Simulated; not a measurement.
A crystal relaxed with r2SCAN in a plane-wave code has space group I-42m (No. 121) and a = 5.744 Å, c = 11.104 Å.

```
atom  site       x       y       z
   N    2a  0.0000  0.0000  0.0000
  Xx    8i  0.3064  0.3064  0.3955
  Sb    4d  0.5000  0.0000  0.2500
  Sb    2b  0.5000  0.5000  0.0000
```

The r2SCAN gap is indirect, 0.38 eV (S₀–Γ (0.30 of the way from S₀) to Γ), below the direct gap of 0.69 eV at Γ. HSE06 gives an indirect gap of 0.57 eV, from S₀–Γ (0.30 of the way from S₀) to Γ; the least direct gap is 0.93 eV at Γ. The PBE gap is indirect, 0.05 eV (S₀–Γ (0.30 of the way from S₀) to Γ), below the direct gap of 0.35 eV at Γ. (With 0.02 eV of smearing so small a gap leaves both edges partly filled, and it could close between the points sampled.) Meshes: r2SCAN 6×6×6, HSE06 4×4×4, PBE 6×6×6.

**Question.** Which element is Xx?
A. Al
B. In
C. B
D. Ga

**Answer.** A. Xx is Al: Al4Sb3N as one 8-atom ordering (I-42m) on the zincblende lattice. N is surrounded by 4 Al at 1.95 Å; Al is surrounded by 1 N at 1.95 Å and 3 Sb at 2.64–2.75 Å; Sb is surrounded by 4 Al at 2.64 Å; Sb is surrounded by 4 Al at 2.75 Å.

No spin polarisation. The prototype was imposed, so other structures may be more stable.

No spin-orbit coupling is included; it can move band edges with weight on the heavy atoms by tenths of an eV.

Where an edge lies off the special points, it is a point of the mesh or the k point where a search put PBE's edge or least direct gap, reused for the other functionals, whose own edges may lie a little apart; PBE's own value is read along its path and can be a few hundredths of an eV high.

Wall time of the runs with 8 atoms in the input: PBE band structure, 13 s; r2SCAN single point, 18 s; PBE relaxation, 38 s; r2SCAN relaxation, 53 s; HSE06 single point, 3 min. They ran on 4 threads of Arm Neoverse V1. Launch command: `dft run input.yaml --threads 4 --pin off --max-ram 6451MiB --backend cpu --events-out ev --progress --plain --runs-dir out`. The times give a sense of scale, and aren't a controlled comparison. The hosts were shared, and the program was a development build.
